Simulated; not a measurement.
# Ligand exchange: B(CH3)(NH2)2 + C2H5NO → B(NH2)3 + C3H6O

Species: B(CH3)(NH2)2, singlet; C2H5NO (acetamide) `CC(N)=O`, singlet; B(NH2)3, singlet; C3H6O (acetone) `CC(C)=O`, singlet. The partners trade CH3 for NH2: B–CH3 and C–NH2 bonds give way to B–NH2 and C–CH3.

Shapes, held fixed at every level: PBE0-D4/def2-TZVP. Flexible molecules stand in one conformer, not always the lowest. Programs: an electronic-structure code. Electronic energies: no zero-point or thermal term.

Task: Estimate ΔE of this reaction.

Result: The highest level, CCSD(T)/CBS estimate, gives ΔE = -23.8 kJ/mol; the levels span -27.5 to -6.1. The column of differences is taken from that level and isn't an error. No measured value is set beside it here. The CBS estimate extrapolates MP2 from def2-TZVPP and def2-QZVPP and adds CCSD(T) − MP2 in the triple-zeta set, cores frozen. Core time is wall time times threads, on shared x86 and Arm servers, and rough.

```json
{"level": "HF/def2-TZVPP", "kind": "Hartree–Fock", "ΔE (kJ/mol)": "-27.5", "less CCSD(T)/CBS estimate": "-3.7", "core time (sum over the molecules)": "–"}
{"level": "PBE-D4/def2-TZVPP", "kind": "GGA", "ΔE (kJ/mol)": "-6.1", "less CCSD(T)/CBS estimate": "+17.7", "core time (sum over the molecules)": "25 s"}
{"level": "r2SCAN-D4/def2-TZVPP", "kind": "meta-GGA", "ΔE (kJ/mol)": "-10.4", "less CCSD(T)/CBS estimate": "+13.4", "core time (sum over the molecules)": "45 s"}
{"level": "B3LYP-D4/def2-TZVPP", "kind": "global hybrid", "ΔE (kJ/mol)": "-15.2", "less CCSD(T)/CBS estimate": "+8.6", "core time (sum over the molecules)": "38 s"}
{"level": "PBE0-D4/def2-TZVPP", "kind": "global hybrid", "ΔE (kJ/mol)": "-10.9", "less CCSD(T)/CBS estimate": "+12.9", "core time (sum over the molecules)": "26 s"}
{"level": "wB97M-V/def2-TZVPP", "kind": "range-separated hybrid", "ΔE (kJ/mol)": "-17.5", "less CCSD(T)/CBS estimate": "+6.3", "core time (sum over the molecules)": "97 s"}
{"level": "CCSD(T)/CBS estimate", "kind": "coupled cluster or CI", "ΔE (kJ/mol)": "-23.8", "less CCSD(T)/CBS estimate": "0.0", "core time (sum over the molecules)": "13 min"}
```

Cost: 27 of the runs behind this (inputs of 9 to 11 atoms) took 1.4 s to 2.3 min of wall time each (median 4.8 s), on 2 to 4 threads of AMD EPYC 7R13 or Arm Neoverse V1 (where recorded), plus one NVIDIA H100 GPU for 2 of the runs. Of these: PBE-D4/def2-TZVPP single point (4 runs), 1.4 to 4.3 s each on 2 to 4 threads; B3LYP-D4/def2-TZVPP single point (4 runs), 1.9 to 6.5 s each on 2 to 4 threads; wB97M-V/def2-TZVPP single point (4 runs), 5.5 to 14 s each on 2 to 4 threads; PBE0-D4/def2-TZVP vibrational analysis (3 runs), 54 s to 2.3 min each on 2 to 4 threads. This isn't a like-for-like benchmark. Some hosts and some GPUs were shared, and the program was a development build.
